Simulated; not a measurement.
**Sc2Si2O7 — ⁴⁵Sc nuclear quadrupole resonance**

Cell: a COD entry, its atoms then relaxed with PBE in this cell.

```cif
data_Sc2Si2O7
_symmetry_space_group_name_H-M 'C2/m'
_symmetry_Int_Tables_number 12
_cell_length_a 6.5600
_cell_length_b 8.5800
_cell_length_c 4.7400
_cell_angle_alpha 90.000
_cell_angle_beta 103.130
_cell_angle_gamma 90.000
loop_
_atom_site_label
_atom_site_type_symbol
_atom_site_symmetry_multiplicity
_atom_site_Wyckoff_symbol
_atom_site_fract_x
_atom_site_fract_y
_atom_site_fract_z
Sc Sc 4 h 0.5000 0.8105 0.5000
Si Si 4 i 0.2233 0.0000 0.9062
O5 O 2 a 0.0000 0.0000 0.0000
O6 O 4 i 0.3947 0.0000 0.2196
O8 O 8 j 0.2345 0.1575 0.7111
```

One atom of each set is listed; the run and its k-mesh use a cell of 11 atoms with edges of 5.40, 5.40, 4.74 Å.

Computed with an electronic-structure code: DFT, r2SCAN, plane waves and PAW, scalar-relativistic, 500 eV cutoff, Γ-centred 5×5×5 k-points, Fermi–Dirac smearing 0.02 eV.

⁴⁵Sc: I = 7/2, Q = -220.0 mb (year-2017 value). Static lattice, zero field.

Q: At which frequencies do the ⁴⁵Sc NQR lines lie?

A: For I = 7/2 and η = 0 the lines are |C_Q|/14 times 1, 2 and 3; η shifts the lowest up most. At large η the states mix, and weaker lines appear at sums of the main ones; lines under 5 % of the strongest are left out.

| site | atoms | V_zz (10²¹ V/m²) | C_Q (MHz) | η | line frequencies (MHz) |
| --- | --- | --- | --- | --- | --- |
| Sc | 2 | 3.90 | -20.8 | 0.38 | 2.11, 2.80, 4.38, 4.91 |

At this cell the r2SCAN pressure is -5 GPa, so with r2SCAN the cell would shrink if it were relaxed. The entry's cell may itself be off. The largest force is 0.4 eV/Å, so the atoms aren't at the calculated equilibrium and relaxing them would move these values. The database positions were far from equilibrium, so the relaxed structure may not be the compound's real one.

The run took 19 s of wall time (19 s of CPU time) and 0.81 GiB at its peak, on 1 thread of Intel Xeon 6975P-C (Granite Rapids) (x86_64; 32 cores open to the job, memory cap 2.5 GiB, no GPU), a shared host with a load of 0.3 a core.
